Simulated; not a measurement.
# Zn3Cl: from a trial structure to a relaxed crystal

These are results of DFT PBE, scalar-relativistic, plane waves, PAW, not measurements.

The start puts Zn3Cl on the anti-BiF3 (D0_3) structure type (Fm-3m, No. 225), with Cl in place of Bi, Zn in place of F, at a guessed volume.

The final relaxation ran on this input, with the default PAW datasets:

```yaml
crystal:
  lattice:
    - [0.0, 3.3886086865, 3.3886086865]
    - [3.3886086865, 0.0, 3.3886086865]
    - [3.3886086865, 3.3886086865, 0.0]
  atoms:
    - { symbol: Zn, position: [0.5, 0.5, 0.5] }
    - { symbol: Zn, position: [0.25, 0.25, 0.25] }
    - { symbol: Zn, position: [0.75, 0.75, 0.75] }
    - { symbol: Cl, position: [0.0, 0.0, 0.0] }
basis:
  ecutwfc: 420
kpoints:
  mp_grid: { grid: [12, 12, 12] }
hamiltonian:
  xc: pbe
scf:
  occupations: { method: gaussian, width: 0.1 }
output:
  forces: true
  stress: true
  eigenvalues: true
relax:
  adjacent_minimum: "off"
  f_tol: 0.01
  max_steps: 80
  cell: { stress_tol: 0.05 }
```

Launched as:

```bash
dft run input.yaml --threads 1 --pin off --max-ram 2560MiB --backend cpu --events-out ev --progress --plain --runs-dir out
```

It took 52 s on 1 thread of Intel(R) Xeon(R) Platinum 8259CL CPU @ 2.50GHz (Skylake/Cascade Lake), on a shared host, peak memory 0.51 GiB.

The program printed at the end:

```
SCF converged after 8 iterations
Free energy (F): -11035.830589 eV
Harris-Foulkes:  -11035.830589 eV  (|F-HF|=1.06e-10)
Internal energy: -11035.817274 eV  (E = F + TS)
E sigma→0 (E₀):  -11035.823932 eV
Entropy (-TS):   -0.013314 eV (-3.329 meV/atom)
Fermi energy:    6.403456 eV
--- Per-component energies (eV) ---
  E_band       = 18.179735
  E_kinetic    = 549.774101
  E_local      = -5495.232499  (includes V_loc(G=0)·N_el)
  E_nonlocal   = 1868.358506
  E_hartree    = 2275.583800
  E_xc         = -514.834952
  E_vxc        = -272.148009  (∫ρ·V_xc dr)
  E_paw        = -6140.218714  (= ΣΔE_a)
  E_vpaw       = -1183.738967  (= ΣTr[D̂ρ^β])
  E_aug_tail   = -0.000926  (compensation charges beyond the density's cutoff)
  E_ewald      = -3579.246591
  E_smearing   = -0.013314  (= −TS)
  E_closure    =  0.000000  (closes the sum)
  Σ components = -11035.830589   (vs F -11035.830589, Δ=0.00e0)
--- Forces (eV/Å), atoms counted from 1 ---
  atom   1  Zn     0.00000000     0.00000000     0.00000000
  atom   2  Zn     0.00000000     0.00000000     0.00000000
  atom   3  Zn     0.00000000     0.00000000     0.00000000
  atom   4  Cl     0.00000000     0.00000000     0.00000000
  max |Σ_I F_I| component: 4.63e-17 eV/Å
--- Stress (GPa, compression-positive) ---
        0.033377       0.000000       0.000000
        0.000000       0.033377       0.000000
        0.000000       0.000000       0.033377
  P = ⅓ Tr σ = 0.0334 GPa (0.334 kbar)
--- Relaxed structure (3 steps of the walk, 3 accepted, 1 SCFs on fresh bases) ---
  F+E_penalty+E_count = -11035.83058889 eV   max|allowed force component| = 2.012e-16 eV/Å   (the final SCF, on the basis selected at the relaxed cell)
  cell:  # Å, volume = 82.3722 Å³
    - [0.000000, 3.453426, 3.453426]
    - [3.453426, 0.000000, 3.453426]
    - [3.453426, 3.453426, 0.000000]
  atoms:
    - { symbol: Zn, position: [0.500000, 0.500000, 0.500000] }
    - { symbol: Zn, position: [0.250000, 0.250000, 0.250000] }
    - { symbol: Zn, position: [0.750000, 0.750000, 0.750000] }
    - { symbol: Cl, position: [0.000000, 0.000000, 0.000000] }
```

Total energies depend on the potentials used, so only differences within one code and one set of settings carry meaning.

The result has space group Fm-3m (No. 225). Around Zn on Wyckoff site b (1 atom of the primitive cell) lie 8 Zn at 2.99 Å and 6 Cl at 3.45 Å; Zn on Wyckoff site c (2 atoms of the primitive cell) is coordinated by 4 Cl at 2.99 Å, 4 Zn at 2.99 Å and 6 Zn at 3.45 Å; Cl is coordinated by 8 Zn at 2.99 Å and 6 Zn at 3.45 Å.

Against the elements it lies at 0.18 eV/atom. Energies over the elements count from the elements' standard structures at the same level (Cl₂ as a molecule), with no empirical corrections.

For metals, differences of a few meV/atom aren't resolved.

Symmetry constrained the relaxation, so the result can be a saddle point.